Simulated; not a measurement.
Method: DFT PBE, scalar-relativistic, plane waves, PAW. All cells share a 420 eV cutoff and Γ-centred k meshes spaced at most about 0.3 Å⁻¹ (about 0.25 or finer for metals, 2π included). No spin polarisation.

All energies are static (0 K, no zero-point motion).

Two relaxed structures of Ge₇I:

A.

Space group Fm-3m (No. 225). a = 8.849 Å, b = 8.849 Å, c = 8.849 Å, α = 90.00°, β = 90.00°, γ = 90.00°
```csv
atom,site,symmetry,x,y,z
Ge,24d,m.mm,0.0000,0.7500,0.7500
Ge,4b,m-3m,0.5000,0.0000,0.0000
I,4a,m-3m,0.0000,0.0000,0.0000
```

B.

Space group P-6m2 (No. 187). a = 6.416 Å, b = 6.416 Å, c = 4.994 Å, α = 90.00°, β = 90.00°, γ = 120.00°
```tsv
atom	site	symmetry	x	y	z
Ge	3j	mm2	0.9676	0.4838	0.0000
Ge	3k	mm2	0.1934	0.8066	0.5000
Ge	1f	-6m2	0.6667	0.3333	0.5000
I	1a	-6m2	0.0000	0.0000	0.0000
```

Problem. Which is lower in energy, and by how much?

Solution. B is lower, by 62 meV/atom. A has Ge and I ordered on fcc sites, space group Fm-3m (No. 225), 21.7 Å³/atom and no gap on its mesh; B has Ge and I ordered on hcp sites, space group P-6m2 (No. 187), 22.3 Å³/atom and no gap. Counting Ge atoms around I (those within 1.25 times the shortest such distance or 1.15 times the sum of covalent radii; the shortest distance is added where it is long for a bond), A has I 12 from 3.1 Å and B has I 12 from 3.2 Å. Even the lower one lies +0.43 eV/atom against the reference forms of the elements (uncorrected), so neither is stable at this level. Both come from invented guesses. The lowest form computed isn't among them: it has space group R-3m (No. 166), 25.8 Å³/atom and lies 203 meV/atom below the best shown.

Spin–orbit coupling, which can matter for I, is left out. Cells relaxed within their symmetry can be saddle points. Some types were kept out of the candidates beforehand, so the set may lack a known form.
